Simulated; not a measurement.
## Structures of Ca3Pd2: which is lowest?

Plane-wave DFT with scalar-relativistic PAW potentials, cutoff 420 eV, Γ-centred meshes chosen by cell and gap, Gaussian smearing with energies taken to zero width. Every cell was relaxed (cell and atoms) in a run of its own, within the symmetry of its start. Functional: PBE.

Relaxed structures (starts from databases or built by putting these elements on another compound's sites):
A. R-3m, 5 atoms in the computed cell, a = 4.134 Å, c = 30.442 Å; sites (symmetry × multiplicity) Ca -3m × 3 + 3m × 6, Pd 3m × 6; start: built
B. P-3m1, 5 atoms in the computed cell, a = 5.000 Å, c = 6.146 Å; sites (symmetry × multiplicity) Ca -3m. × 1 + 3m. × 2, Pd 3m. × 2; start: built
C. R-3c, 10 atoms in the computed cell, a = 7.180 Å, c = 19.433 Å; sites (symmetry × multiplicity) Ca .2 × 18, Pd 3. × 12; start: built

Q: Rank them by energy. Could pressure change the order?

A:
| structure | group | E − E(lowest) (meV/atom) | V (Å³/atom) | gap on mesh (eV) |
| --- | --- | --- | --- | --- |
| B | P-3m1 | 0.0 | 26.61 | 0.00 |
| C | R-3c | 47 | 28.92 | 0.00 |
| A | R-3m | 139 | 30.04 | 0.00 |

B is lowest, 47 meV/atom under C. The lowest is also the densest of these, so pressure wouldn't bring one of the others in at first order. Other structures may lie lower than all of these, and vibrations aren't counted.

Cost: 3 timed runs behind this (PBE cell relaxation; inputs of 5 to 10 atoms) needed 95 s to 4.9 min of wall time each, on one thread of various AMD EPYC and Arm Neoverse processors. Launch command: `dft run input.yaml --threads 1 --pin off --max-ram 2560MiB --backend cpu --events-out ev --progress --plain --runs-dir out`. The hosts were shared, so the times are rough. The program was a development build.
